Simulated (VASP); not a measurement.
# GaAs (R3m) in VASP: single point with r2SCAN

Aim: the single point of GaAs with r2SCAN.

All numbers are computed with VASP 6.6.1; they aren't measurements. Logs are shortened: lines on timing, memory, paths and dates and some standing lists are left out, and cuts for length are marked.

## (1) The crystal as given

Symmetry: R3m, No. 160, trigonal system. The conventional cell has a = 4.033 Å, b = 4.033 Å, c = 10.009 Å, α = 90.00°, β = 90.00°, γ = 120.00°. Ga (site symmetry 3m) is surrounded by 4 As at 2.48 to 2.49 Å. Around As (site symmetry 3m) lie 4 Ga at 2.48 to 2.49 Å.

The cell was built by a generator and isn't the measured one.

## (2) Single point, r2SCAN, non-collinear spin, zero start, spin-orbit coupling

The input, INCAR:

```
PREC = Accurate
ENCUT = 520
EDIFF = 1E-6
ISMEAR = 0
SIGMA = 0.02
LREAL = F
LASPH = T
NELM = 100
ALGO = Normal
ISIF = 2
LWAVE = F
LCHARG = F
MAGMOM = 0 0 0 0 0 0
LORBIT = 11
LSORBIT = T
GGA_COMPAT = F
METAGGA = R2SCAN
LMIXTAU = T
```

The input, KPOINTS:

```
Automatic mesh
0
Gamma
  8 8 8
```

The input, POSCAR:

```
GaAs
1.0
    0.0251244442      2.8767488887      2.8767488887
    2.8767488887      0.0251244442      2.8767488887
    2.8767488887      2.8767488887      0.0251244442
Ga As
1 1
Direct
    0.0004461000      0.0004461000      0.0004461000
    0.2495540000      0.2495540000      0.2495540000
```

Potentials or basis: VASP PAW PBE potentials, release 64 (Ga_d, As).

Started as:

```bash
$ cat potpaw_PBE.64/Ga_d/POTCAR potpaw_PBE.64/As/POTCAR > POTCAR
$ mpirun -np 1 vasp_ncl > vasp.out
```

OUTCAR:

```text
PREC = Accurate
   ENCUT = 520
   EDIFF = 1E-6
   ISMEAR = 0
   LREAL = F
   LASPH = T
   NELM = 100
   ISIF = 2
   LORBIT = 11
   LSORBIT = T
   METAGGA = R2SCAN

 ion  position               nearest neighbor table
   1  0.000  0.000  0.000-   2 2.48   2 2.48   2 2.48   2 2.49
   2  0.250  0.250  0.250-   1 2.48   1 2.48   1 2.48   1 2.49

  LATTYP: Found a trigonal (rhomboedric) cell.
 ALAT       =     4.0684148725
 COS(alpha) =     0.5087142230

  Lattice vectors:

 A1 = (   0.0251244442,   2.8767488887,   2.8767488887)
 A2 = (   2.8767488887,   0.0251244442,   2.8767488887)
 A3 = (   2.8767488887,   2.8767488887,   0.0251244442)

Analysis of symmetry for initial positions (statically):
=====================================================================
 Subroutine PRICEL returns:
 Original cell was already a primitive cell.

 Routine SETGRP: Setting up the symmetry group for a
 trigonal (rhombohedral) supercell.

 Subroutine GETGRP returns: Found  6 space group operations
 (whereof  6 operations were pure point group operations)
 out of a pool of 12 trial point group operations.

The static configuration has the point symmetry C_3v.

Analysis of symmetry for dynamics (positions and initial velocities):
=====================================================================
 Subroutine PRICEL returns:
 Original cell was already a primitive cell.

 Routine SETGRP: Setting up the symmetry group for a
 trigonal (rhombohedral) supercell.

 Subroutine GETGRP returns: Found  6 space group operations
 (whereof  6 operations were pure point group operations)
 out of a pool of 12 trial point group operations.

The dynamic configuration has the point symmetry C_3v.

Analysis of structural, dynamic, and magnetic symmetry:
=====================================================================
 Subroutine PRICEL returns:
 Original cell was already a primitive cell.

 Routine SETGRP: Setting up the symmetry group for a
 trigonal (rhombohedral) supercell.

 Subroutine GETGRP returns: Found  6 space group operations
 (whereof  6 operations were pure point group operations)
 out of a pool of 12 trial point group operations.

The overall configuration has the point symmetry C_3v.

 Subroutine INISYM returns: Found  6 space group operations
 (whereof  6 operations are pure point group operations),
 and found     1 'primitive' translations

----------------------------------------------------------------------------------------

                                     Primitive cell

  volume of cell :      46.9904

  direct lattice vectors                    reciprocal lattice vectors
     0.025124444  2.876748889  2.876748889    -0.176100999  0.174576315  0.174576315
     2.876748889  0.025124444  2.876748889     0.174576315 -0.176100999  0.174576315
     2.876748889  2.876748889  0.025124444     0.174576315  0.174576315 -0.176100999

  length of vectors
     4.068414873  4.068414873  4.068414873     0.303257879  0.303257879  0.303257879

  position of ions in fractional coordinates (direct lattice)
     0.000446100  0.000446100  0.000446100
     0.249554000  0.249554000  0.249554000

  ion indices of the primitive-cell ions
   primitive index   ion index
                 1           1
                 2           2

----------------------------------------------------------------------------------------

 KPOINTS: Automatic mesh

Automatic generation of k-mesh.
 Grid dimensions read from file:
 generate k-points for:    8    8    8

 Generating k-lattice:

  Cartesian coordinates                     Fractional coordinates (reciprocal lattice)
    -0.022012625  0.021822039  0.021822039     0.125000000  0.000000000  0.000000000
     0.021822039 -0.022012625  0.021822039     0.000000000  0.125000000  0.000000000
     0.021822039  0.021822039 -0.022012625     0.000000000  0.000000000  0.125000000
[... 79 lines left out ...]
  Fermi-wavevector in a.u.,A,eV,Ry     =   1.188948  2.246785 19.233143  1.413596
  Thomas-Fermi vector in A             =   2.325066
   LORBIT       =     11    0 simple, 1 ext, 2 COOP (PROOUT), +10 PAW based schemes
   METAGGA = R2SCAN    functional components
   LHFCALC =     F    Hartree Fock is set to
   AEXX    =    0.0000 exact exchange contribution
   IVDW    =     0    specifies the selected vdW correction
   LEPSILON=     F    determine dielectric tensor
   LRPA    =     F    only Hartree local field effects (RPA)
 Gauss-broadening in eV      SIGMA  =   0.02
  energy-cutoff  :      520.00
  volume of cell :       46.99
 maximum number of plane-waves:      2572
   NGX = 15   NGY = 15   NGZ = 15

 number of electron      17.9999987 magnetization      -0.0000000     -0.0000000     -0.0000000

 number of electron      17.9999987 magnetization       0.0000000      0.0000000      0.0000000

 number of electron      17.9999987 magnetization      -0.0000000      0.0000000      0.0000000

 number of electron      17.9999987 magnetization       0.0000000     -0.0000000     -0.0000000

 Free energy of the ion-electron system (eV)
  ---------------------------------------------------
  ext. energy  EPLUGINS =         0.00000000
  ---------------------------------------------------
  free energy    TOTEN  =       -27.05815288 eV

  energy without entropy =      -27.05815288  energy(sigma->0) =      -27.05815288

 E-fermi :   3.6119     XC(G=0): -10.0678

 val. band max:        3.4523784526   @ k =   0.0000   0.0000   0.0000
 cond. band min:       3.9959956575   @ k =   0.0000   0.0000   0.0000
 fundamental gap:      0.5436172049
 Fermi energy:         3.6119012005

 k-point     1 :       0.0000    0.0000    0.0000
  band No.  band energies     occupation
      1     -12.1044      1.00000
      2     -12.1044      1.00000
      3     -12.1043      1.00000
      4     -12.1043      1.00000
      5     -11.6753      1.00000
      6     -11.6753      1.00000
[... 685 lines left out ...]
     25      10.8302      0.00000
     26      10.8336      0.00000

 [... further k-points ...]

------------------------ aborting loop because EDIFF is reached ----------------------------------------

  FORCE on cell =-STRESS in cart. coord.  units (eV):
  Direction    XX          YY          ZZ          XY          YZ          ZX
  --------------------------------------------------------------------------------------
  -------------------------------------------------------------------------------------
  Total       -0.6152124     -0.6152124     -0.6152124     -0.1512467     -0.1512467     -0.1512467
  in kB      -20.9761942    -20.9761942    -20.9761942     -5.1568850     -5.1568850     -5.1568850
  external PRESSURE =     -20.9761942 kB  Pullay stress =       0.0000000 kB

 VOLUME and BASIS-vectors are now :
 -----------------------------------------------------------------------------
  energy-cutoff  :      520.00
  volume of cell :       46.99
      direct lattice vectors                 reciprocal lattice vectors
     0.025124444  2.876748889  2.876748889    -0.176100999  0.174576315  0.174576315
     2.876748889  0.025124444  2.876748889     0.174576315 -0.176100999  0.174576315
     2.876748889  2.876748889  0.025124444     0.174576315  0.174576315 -0.176100999

 POSITION                                       TOTAL-FORCE (eV/Angst)
 -----------------------------------------------------------------------------------
      0.00258      0.00258      0.00258         0.004192      0.004192      0.004192
      1.44208      1.44208      1.44208        -0.004192     -0.004192     -0.004192
 -----------------------------------------------------------------------------------
    total drift:                               -0.000199     -0.000199     -0.000199

  FREE ENERGIE OF THE ION-ELECTRON SYSTEM (eV)
  ---------------------------------------------------
  free  energy   TOTEN  =       -27.0581528793 eV

  energy  without entropy=      -27.0581528793  energy(sigma->0) =      -27.05815288

 Spin-Orbit-Coupling matrix elements

 Ion:    1  E_soc:     -0.0112074
 l=   1
     0.0000000    -0.0010659    -0.0010659
    -0.0010659     0.0000000    -0.0010659
    -0.0010659    -0.0010659     0.0000000
 l=   2
     0.0000000    -0.0001600     0.0000000    -0.0001600    -0.0006420
    -0.0001600     0.0000000    -0.0004815    -0.0001600    -0.0001605
     0.0000000    -0.0004815     0.0000000    -0.0004815     0.0000000
    -0.0001600    -0.0001600    -0.0004815     0.0000000    -0.0001605
    -0.0006420    -0.0001605     0.0000000    -0.0001605     0.0000000
 l=   3
     0.0000000     0.0000000     0.0000000     0.0000000     0.0000000     0.0000000     0.0000000
     0.0000000     0.0000000     0.0000000     0.0000000     0.0000000     0.0000000     0.0000000
     0.0000000     0.0000000     0.0000000     0.0000000     0.0000000     0.0000000     0.0000000
     0.0000000     0.0000000     0.0000000     0.0000000     0.0000000     0.0000000     0.0000000
     0.0000000     0.0000000     0.0000000     0.0000000     0.0000000     0.0000000     0.0000000
     0.0000000     0.0000000     0.0000000     0.0000000     0.0000000     0.0000000     0.0000000
     0.0000000     0.0000000     0.0000000     0.0000000     0.0000000     0.0000000     0.0000000

 Ion:    2  E_soc:     -0.0229662
 l=   1
     0.0000000    -0.0038205    -0.0038205
    -0.0038205     0.0000000    -0.0038205
    -0.0038205    -0.0038205     0.0000000
 l=   2
     0.0000000    -0.0000037     0.0000000    -0.0000037    -0.0000035
    -0.0000037     0.0000000    -0.0000026    -0.0000037    -0.0000009
     0.0000000    -0.0000026     0.0000000    -0.0000026     0.0000000
    -0.0000037    -0.0000037    -0.0000026     0.0000000    -0.0000009
    -0.0000035    -0.0000009     0.0000000    -0.0000009     0.0000000
 l=   3
     0.0000000     0.0000000     0.0000000     0.0000000     0.0000000     0.0000000     0.0000000
     0.0000000     0.0000000     0.0000000     0.0000000     0.0000000     0.0000000     0.0000000
     0.0000000     0.0000000     0.0000000     0.0000000     0.0000000     0.0000000     0.0000000
     0.0000000     0.0000000     0.0000000     0.0000000     0.0000000     0.0000000     0.0000000
     0.0000000     0.0000000     0.0000000     0.0000000     0.0000000     0.0000000     0.0000000
     0.0000000     0.0000000     0.0000000     0.0000000     0.0000000     0.0000000     0.0000000
     0.0000000     0.0000000     0.0000000     0.0000000     0.0000000     0.0000000     0.0000000

 total charge

# of ion       s       p       d       tot
------------------------------------------
    1        0.847   0.757   9.992  11.596
    2        1.206   1.611   0.030   2.846
--------------------------------------------------
tot          2.053   2.368  10.021  14.442

 magnetization (x)

# of ion       s       p       d       tot
------------------------------------------
    1        0.000   0.000   0.000   0.000
    2       -0.000   0.000   0.000  -0.000
--------------------------------------------------
tot          0.000   0.000   0.000   0.000

 magnetization (y)

# of ion       s       p       d       tot
------------------------------------------
    1        0.000   0.000  -0.000  -0.000
    2        0.000   0.000  -0.000  -0.000
--------------------------------------------------
tot          0.000   0.000  -0.000  -0.000

 magnetization (z)

# of ion       s       p       d       tot
------------------------------------------
    1        0.000   0.000   0.000   0.000
    2       -0.000   0.000  -0.000  -0.000
--------------------------------------------------
tot          0.000   0.000  -0.000   0.000
```

Run time: 18 min. Hardware: 1 thread of Intel Xeon 6975P-C (Granite Rapids), shared host; peak memory 0.48 GiB.

What came out:

- Free energy: -27.0582 eV
- Pressure: -2.1 GPa
- Largest force: 0.007 eV/Å
- Net moment: 0.00 μB per cell
- Valence electrons inside the program's atomic spheres: Ga 11.60; As 2.85

Forces on the atoms (eV/Å):
```
Ga   0.004  0.004  0.004
As  -0.004 -0.004 -0.004
```

Stress tensor (GPa, compression positive):
```
-2.10 -0.52 -0.52
-0.52 -2.10 -0.52
-0.52 -0.52 -2.10
```

Moments on the atoms (μB; x, y, z):
```
Ga  0.00 0.00 0.00
As  0.00 0.00 0.00
```

Caveat: the PAW data sets were made with another functional, which shifts forces and pressure a little.
